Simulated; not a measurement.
Theory: DFT PBE, scalar-relativistic, plane waves, PAW. Settings: cutoff 420 eV, Γ-centred meshes spaced at most about 0.3 Å⁻¹, and about 0.25 Å⁻¹ or finer for metals (2π included), Gaussian smearing. No spin polarisation in the final relaxations.

All energies are static (0 K, no zero-point motion).

Two relaxed structures of CdP₄:

A. Space group Cm (No. 8), monoclinic, a = 10.630 Å, b = 3.472 Å, c = 6.848 Å, β = 123.2°. Cd is surrounded by 5 P at 2.75–2.87 Å; around P on its first site lie 3 P at 2.25–2.30 Å; P on its second site is surrounded by 1 P at 2.25 Å, 2 P at 2.39 Å and 2 Cd at 2.75 Å; P on its third site has 1 P at 2.25 Å, 2 P at 2.39 Å and 2 Cd at 2.79 Å; P on its fourth site has 3 P at 2.25–2.30 Å and 1 Cd at 2.87 Å.

B. Space group P4/mmm (No. 123), tetragonal, a = 5.276 Å, c = 5.996 Å. Cd has 8 P at 2.82 Å; P is surrounded by 1 P at 2.00 Å and 2 Cd at 2.82 Å.

Problem. Which is lower in energy, and by how much?

Solution. A is lower, by 0.55 eV/atom. A has space group Cm (No. 8), 21.2 Å³/atom and no gap on its mesh; B has space group P4/mmm (No. 123), 33.4 Å³/atom and no gap. Counting P atoms around Cd (those within 1.25 times the shortest such distance or 1.15 times the sum of covalent radii), A has Cd 5 and B has Cd 8. A holds P–P chains (shortest 2.25 Å); B holds P–P pairs (shortest 2.00 Å). Even the lower one lies +0.10 eV/atom against the reference forms of the elements (uncorrected), so neither is stable at this level. Both come from invented guesses. A third cell relaxed alike, in P-1, lies 28 meV/atom below the lower of the two. The part of the Crystallography Open Database at hand lists CdP4 in space group No. 14, which no cell shown has.

No dispersion correction is applied, so the spacing and binding between layers, chains or molecules are poorly described (P4/mmm), and this can change margins and order among such cells. Cells relaxed within their symmetry can be saddle points.

Run times: 3 of the runs behind this (PBE cell relaxation; inputs of 5 atoms) took 2.7 to 6.8 min of wall time each, on one thread of Arm Neoverse V1. Launch command: `dft run input.yaml --threads 1 --pin off --max-ram 2560MiB --backend cpu --events-out ev --progress --plain --runs-dir out`. The hosts were shared with other jobs. The program was a development build.
